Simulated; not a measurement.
**Mg₃Zn₂S₅ (I4/mmm) at 2 levels of theory**

One geometry, relaxed with PBE; plane waves with PAW potentials, scalar-relativistic. No spin polarisation. Gaps are the least over mesh and band path; pressure is positive in compression.

```
CELL_PARAMETERS angstrom
-1.83196 1.83196 12.95948
1.83196 -1.83196 12.95948
1.83196 1.83196 -12.95948
ATOMIC_POSITIONS crystal
Mg 0.69906 0.69906 0.00000
Mg 0.30094 0.30094 0.00000
Mg 0.50000 0.50000 0.00000
Zn 0.90046 0.90046 0.00000
Zn 0.09954 0.09954 0.00000
S 0.80124 0.80124 0.00000
S 0.40038 0.40038 0.00000
S 0.00000 0.00000 0.00000
S 0.59962 0.59962 0.00000
S 0.19876 0.19876 0.00000
```

```json
{"level": "PBE", "cutoff (eV)": "420", "k mesh": "10×10×10", "gap (eV)": "0.65", "pressure (GPa)": "0.0"}
```

What comes out on the same cell with r2SCAN?

```csv
level,cutoff (eV),k mesh,gap (eV),pressure (GPa)
r2SCAN,500,10×10×10,1.07,-1.6
```

It was reached by relaxing an invented guess, and it needn't be the stable form of this composition.

Wall times with 10 atoms in the input, where recorded: PBE cell relaxation, 51 s; PBE single point, 83 s; r2SCAN single point, 2 min. They ran on 4 threads of Arm Neoverse V2. Each time covers all that its run computed. The hosts were shared with other jobs. The program was a development build.
